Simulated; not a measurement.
These are results of an electronic-structure code, DFT PBE, scalar-relativistic, plane waves, PAW, not measurements. Settings: cutoff 420 eV, Γ-centred meshes spaced at most about 0.3 Å⁻¹, and about 0.25 Å⁻¹ or finer for metals (2π included), Gaussian smearing. Collinear spin in cells that started with moments and kept them past the coarse steps, no spin elsewhere.

These are static total energies at zero pressure. All come from trial cells, and lower structures may exist.

Task: Order these relaxed structures of Li4Mo by energy, lowest first, with the energy over the lowest of them.
A. Space group Im-3m (No. 229), cubic, a = 6.373 Å. Li has 2 Mo at 2.76 Å and 6 Li at 3.19 Å; around Mo lie 8 Li at 2.76 Å.
B. Space group P4/mcc (No. 124), tetragonal, a = 6.077 Å, c = 4.726 Å. Li is surrounded by 7 Li at 2.66–2.91 Å and 2 Mo at 2.85 Å; Mo has 2 Mo at 2.36 Å and 8 Li at 2.85 Å.
C. Space group P4/mmm (No. 123), tetragonal, a = 3.188 Å, c = 7.283 Å. Li is surrounded by 4 Li at 2.25 Å, 1 Li at 2.66 Å and 2 Mo at 2.81 Å; Mo has 8 Li at 2.81 Å and 4 Mo at 3.19 Å.
D. Space group P-3m1 (No. 164), trigonal, a = 2.754 Å, c = 12.704 Å. Around Li on its first site lie 6 Li at 2.75 Å, 3 Mo at 2.90 Å and 3 Li at 3.08 Å; Li on its second site is surrounded by 6 Li at 2.75 Å and 6 Li at 3.03–3.08 Å; Mo has 6 Mo at 2.75 Å and 6 Li at 2.90 Å.

Result: D (0 meV/atom), B (156 meV/atom), C (573 meV/atom), A (790 meV/atom). Forms: D P-3m1, no spin; B P4/mcc, no spin; C P4/mmm, no spin; A Im-3m, moments up to 2.9 μB. Counting all near atoms (those within 1.25 times the shortest distance at each site; a plus sign parts nearer from farther groups; a slash parts the counts of unlike sites): D has Li 12/6+6, Mo 12; B has Li 9+2, Mo 2+8; C has Li 4+3, Mo 8+4; A has Li 2+6, Mo 8. Even the lowest lies +0.22 eV/atom against the elements.

The magnetic state reached may not be the lowest. Cells relaxed within their symmetry can be saddle points. Some structure types and database cells were kept out of the candidates from the start, so a known form may be missing.

Run times: 4 of the runs behind this (PBE cell relaxation; inputs of 5 to 10 atoms) took 21 s to 2.3 min of wall time each, on one thread of Arm Neoverse V1. Launch command: `dft run input.yaml --threads 1 --pin off --max-ram 2560MiB --backend cpu --events-out ev --progress --plain --runs-dir out`. The hosts were shared, and the program was a development build.
